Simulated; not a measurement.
# Charge transition levels of Al started on a Si site in α-quartz SiO2

Supercell of 72 atoms (a = 9.902 Å, b = 9.902 Å, c = 10.886 Å, α = 90.00°, β = 90.00°, γ = 120.00°), the single k point (¼, ¼, ¼) without its symmetry partners, the program with PAW and plane waves, without spin–orbit coupling. Each charge state was relaxed with PBEsol; other functionals are single points on PBEsol atoms unless said otherwise; where several starts ran, each row takes the lowest. The valence top and gap of the host come from its small cell on a dense mesh, with the band extrema sought between the mesh points, lined up by the mean potential. Energies hold the monopole and alignment terms (assumed dielectric constant 4.5) and put the Fermi level at the host's valence top.

PBEsol (host gap 5.72 eV):

| charge | energy less that of q = 0 (eV) | moment (μB) | nearest atoms to the placed atom or the middle of the vacant sites (Å) |
| --- | --- | --- | --- |
| 0* | 0.000 | 1.0 | O 1.73, O 1.73, O 1.74, O 1.74 |
| −1 | 0.766 | 0 (no spin) | O 1.74, O 1.74, O 1.74, O 1.74 |

Question: Where do the PBEsol transition levels lie? A level (q/q′) is [E(q′) − E(q)]/(q − q′).

Answer: Among the charges computed, from the valence top: (0/−1) at 0.77 eV (with a starred state).

Question: With a host gap of 7.67 eV, estimate where HSE06 (atoms relaxed with HSE06) puts the levels of the charges 0, −1.

Answer: Among the charges computed, from the valence top: (0/−1) at 1.32 eV.

HSE06 (atoms relaxed with HSE06) (host gap 7.67 eV):

```tsv
charge	energy less that of q = 0 (eV)	moment (μB)	nearest atoms to the placed atom or the middle of the vacant sites (Å)
0	0.000	1.0	O 1.69, O 1.69, O 1.71, O 1.85
−1	1.323	0 (no spin)	O 1.73, O 1.73, O 1.73, O 1.73
```

* the charge sits partly or wholly in a band of the host, so this cell can't place a level with this state, and a match or miss with it says little.

Semilocal functionals tend to spread a hole or an electron that a hybrid traps.

By PBEsol the host's top filled band at this k point lies 0.05 eV below the valence top and its lowest empty band 0.81 eV above the conduction edge. A charge in those bands shifts the levels by as much, and the point-charge term doesn't apply to it.

With HSE06, neutral Al on the Si site holds a trapped hole: three Al–O distances stay at 1.69–1.71 Å while the fourth stretches to 1.85 Å. Aluminium brings one valence electron fewer than silicon, and the missing electron is most likely taken from a nonbonding 2p orbital of that one oxygen, whose weaker negative charge then binds Al less strongly. This matches the well-known aluminium hole centre of smoky quartz. Adding an electron fills the orbital and evens out the four distances at 1.73 Å.

The (0/−1) level at 1.32 eV is low in the gap but too deep for a shallow acceptor, so Al should supply hardly any free holes. Of the two charges, the negative one is favoured over most of the gap, in keeping with the familiar pairing of Al with alkali ions or protons in natural quartz. PBEsol's nearly equal distances in the neutral state miss the known distortion, probably through self-interaction error. The thermal level doesn't give the energy of the optical absorption behind the smoky colour.

Wall times, where recorded: PBEsol single point (5 runs), 0.7 to 27 s each on 7 to 8 threads, plus one NVIDIA GB300 GPU for 2 of the runs; PBEsol relaxation (2 runs, 72 atoms), 6 to 9.4 s each on one NVIDIA GB300 GPU, with 8 threads; HSE06 single point (4 runs), 3.9 s to 23 min each on 2 to 8 threads, plus one NVIDIA GB300 GPU for one of the runs; HSE06 relaxation (4 runs, 72 atoms), 34 s to 4.6 min each on 7 to 8 threads, plus one NVIDIA GB300 GPU for 3 of the runs. They ran on 2 to 8 threads of Arm Neoverse V2 (where recorded), plus one NVIDIA GB300 GPU for 8 of the runs. Each time covers all that its run computed. Some machines were shared with other jobs. The program was a development build.
